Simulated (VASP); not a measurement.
Wanted: the native input for a VASP 6.6.1 run.

| Item | Value |
| --- | --- |
| Task | single point |
| Functional | LDA |
| Potentials or basis | VASP PAW LDA potentials, release 64 (Ge_d, S) |
| Cutoff | 520 eV |
| k mesh | 6 × 6 × 6 |
| Occupations | fermi-dirac, width 0.02 eV |
| Spin | no spin polarisation |
| Dipole correction | no |
| Further INCAR settings | ALGO = Normal; EDIFF = 1e-07; NBANDS = 17 |

The structure of GeS lies in POSCAR:

```
GeS
1.0
    3.3344306435      0.0000000000      0.0000000000
    0.0000000000      3.3344306435      0.0000000000
    0.0000000000      0.0000000000      3.3344306435
Ge S
1 1
Direct
    0.0000000000      0.0000000000      0.0000000000
    0.5000000000      0.5000000000      0.5000000000
```

The cell was built by a generator and needn't be a form met in nature.

The input as run:

INCAR

```
PREC = Accurate
ENCUT = 520
EDIFF = 1E-7
ISMEAR = -1
SIGMA = 0.02
LREAL = False
LASPH = True
NELM = 100
ALGO = Normal
ISIF = 2
LWAVE = False
LCHARG = False
NBANDS = 17
```

KPOINTS

```
regular mesh
0
Gamma
  6 6 6
```

Potentials or basis: VASP PAW LDA potentials, release 64 (Ge_d, S).

Run with:

```console
$ cat potpaw_LDA.64/Ge_d/POTCAR potpaw_LDA.64/S/POTCAR > POTCAR
$ mpirun -np 1 vasp_std > vasp.out
```

It gave:

```json
{"Pressure": "-5.0 GPa", "Band gap on the k mesh": "none (metal or under the smearing width)"}
```

Wall time 8.6 s on 1 thread of Intel(R) Xeon(R) Platinum 8488C (Sapphire Rapids) (shared host), peak memory 0.14 GiB.
